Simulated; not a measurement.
The computed numbers are results of r²SCAN, scalar-relativistic (collinear spin) in a plane-wave PAW code at 500 eV, 12×12×12 k-mesh, Gaussian smearing of 0.05 eV; PAW files: the program's generated set soft_2.

A compound XCo2B2 has these computed properties.

```json
{
  "Space group": "I4/mmm (No. 139)",
  "Conventional cell": "a = 3.541 Å, b = 3.541 Å, c = 9.572 Å, α = 90.00°, β = 90.00°, γ = 90.00°",
  "Volume": "12.01 Å³/atom",
  "Band gap": "zero (metallic)",
  "Density of states at the Fermi level": "0.33 states/(eV·atom)",
  "Magnetic state": "ferromagnetic",
  "Site spin moments": "X 7.06; Co -0.06 μB",
  "Spin moment of the cell": "7.08 μB",
  "Bader charges": "X 1.62; Co -0.20; B -0.61 e",
  "f electrons (orthogonalised atomic orbitals)": "X 7.06",
  "Formation energy from the elements (0 K, uncorrected)": "-0.50 eV/atom",
  "Bulk modulus (Birch–Murnaghan)": "146 GPa",
  "Pressure derivative B0′": "4.0"
}
```

Sites: X on 2a, Co on 4d, B on 4e.

**Question.** Which element is X?
A. Sm
B. Gd
C. Tb
D. Eu

**Answer.** B. X is Gd, so the compound is GdCo2B2.

The Crystallography Open Database holds a cell of this formula and space group, from which this one stands far in volume, proportions or bonds. The database's entry of this formula in the relaxed cell's space group, I4/mmm, has axes of 3.573 × 3.573 × 9.540 Å and 12.18 Å³/atom (1973), the relaxed one 3.541 × 3.541 × 9.572 Å and 12.01.

Without a U the 4f levels of Gd lie too near the Fermi level, so their share of the states there, and what hangs on it, is overstated. These numbers lack spin–orbit coupling. The run wasn't fully tested for a lower electronic state. Site moments are of spin, integrated over atomic spheres.

Time and hardware: 6 of the runs behind this (inputs of 5 atoms) took 91 s to 3.1 min of wall time each (median 2.6 min), on 4 threads of Arm Neoverse V2. Launch command: `dft run input.yaml --threads 4 --pin off --max-ram 8192MiB --backend cpu --events-out ev --progress --plain --runs-dir out`. The hosts were shared, and the program was a development build.
